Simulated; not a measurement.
# SrIr$_{2}$, a known structure type with other elements, at an estimated volume

```
Ir Sr
1.0
     0.00000    3.92172    3.92172
     3.92172    0.00000    3.92172
     3.92172    3.92172    0.00000
Ir Sr
4 2
Direct
  0.62500 0.62500 0.62500
  0.12500 0.62500 0.62500
  0.62500 0.62500 0.12500
  0.62500 0.12500 0.62500
  0.00000 0.00000 0.00000
  0.25000 0.25000 0.25000
```

Method: PBE, no spin polarisation; PAW, plane waves to 420 eV, 8×8×8 Γ-centred mesh, fermi-dirac occupations (width 0.1 eV), atoms fixed.

(1) How is the charge shared?

(2) What does the stress say?

(3) Metal or insulator?

(4) What do density and ELF say about some of the short contacts?

(5) What is the formation energy?

Origin: a known structure type with other elements, at an estimated volume, so it need not be a known compound. Caveats: many states at the Fermi level without spin polarisation, so a magnetic state may lie lower.

Answers

(1) Bader charges in e: Sr +1.29, Ir -0.65. In the mean Sr gives up most and Ir takes most.

(2) The pressure is -4.9 GPa (compression positive), so with the atoms held at these fractions the cell would first shrink.

(3) It is a metal, with about 6.1 states/eV a cell as the mean within 0.25 eV of the Fermi level, mostly Ir d (93 %).

(4) Ir–Ir at 2.77 Å: least valence density 0.40 e/Å³ and ELF 0.36 there. Ir–Sr at 3.25 Å: least valence density 0.14 e/Å³ and ELF 0.09 there. Sr–Sr at 3.40 Å: least valence density 0.06 e/Å³ and ELF 0.02 there. Both are smooth PAW fields, read partly inside the augmentation spheres.

(5) -0.24 eV an atom against the elements' usual phases (free molecules for gases, crystals otherwise, with no correction for O₂ or N₂), so it is bound against them; other compounds may still compete. Relaxing would lower it.

The run behind this (6 atoms in its input) needed 43 s of wall time on one thread of Arm Neoverse V2, with a peak memory of 0.52 GiB. Command: `dft run input.yaml --threads 1 --pin off --max-ram 2560MiB --backend cpu --events-out ev --progress --plain --runs-dir out`. The host was shared, so the time is rough. The program was a development build.
